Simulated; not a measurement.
CsCl built on the rocksalt prototype, relaxed with r2SCAN. It is cubic, Fm-3m (No. 225); conventional cell a = 7.005 Å, 42.96 Å³ an atom. Cs is surrounded by 6 Cl at 3.50 Å; Cl is surrounded by 6 Cs at 3.50 Å.

The axes x, y and z are those of this cell:
```
CELL_PARAMETERS angstrom
0.00000 3.50229 3.50229
3.50229 0.00000 3.50229
3.50229 3.50229 0.00000
ATOMIC_POSITIONS crystal
Cs 0.00000 0.00000 0.00000
Cl 0.50000 0.50000 0.50000
```

Unstrained: With PBE the valence top lies at X and the conduction bottom at Γ, 4.925 eV higher; the smallest vertical gap, at Γ, is 4.946 eV. With r2SCAN the valence top lies at X and the conduction bottom at Γ, 5.486 eV higher; the smallest vertical gap, at Γ, is 5.510 eV. With HSE06 the valence top lies at X and the conduction bottom at Γ, 6.170 eV higher; the smallest vertical gap, at Γ, is 6.198 eV. Meshes: PBE 6×6×6, r2SCAN 6×6×6, HSE06 4×4×4. Strains are changes of length per length, and xy shears are angles. After each strain the atoms were relaxed again with r2SCAN within the symmetry that the strain leaves, so tilts or polar shifts that break it weren't tested; points keep the names that they have in the unstrained zone. No spin polarisation and no zero-point or thermal motion; the cell was built from a prototype and may be hypothetical.

**Question.** One strain changed the r2SCAN stress by xx -0.77, yy -0.77, zz -0.21 GPa (compression positive) and the gap by -0.164 eV (PBE), -0.164 eV (r2SCAN), -0.173 eV (HSE06). Which kind of strain was it, and roughly how large?

**Answer.** Biaxial +2.43 % in x and y, z held. The pattern of the stress gives the kind; the size needs the stiffness, so it is an estimate.

**Question.** Estimate what xy shear, engineering strain (angle) +2.38 % does to the gap.

**Answer.** PBE: the gap goes from 4.925 to 4.916 eV (-0.009 eV). r2SCAN: the gap goes from 5.486 to 5.478 eV (-0.008 eV). HSE06: the gap goes from 6.170 to 6.162 eV (-0.008 eV). The r2SCAN energy rises by 0.2 meV an atom.

**Question.** Estimate what epitaxial -5.31 % in the plane normal to [111], free normal strain +6.47 % does to the gap.

**Answer.** PBE: the gap goes from 4.925 to 4.966 eV (+0.041 eV). r2SCAN: the gap goes from 5.486 to 5.537 eV (+0.051 eV). HSE06: the gap goes from 6.170 to 6.222 eV (+0.052 eV). The r2SCAN energy rises by 12.2 meV an atom.

The runs are scalar-relativistic, without spin-orbit coupling.

The meshes of the hybrids are coarse, so their gaps aren't converged to the digits shown.

Wall time of the runs with 2 atoms in the input: PBE single point (4 runs), 0.52 to 1.2 s each; r2SCAN single point (4 runs), 1.3 to 3 s each; HSE06 single point (4 runs), 16 to 23 s each. They ran on 2 to 4 threads (processor not recorded). Each time covers all that its run computed. The program was a development build.
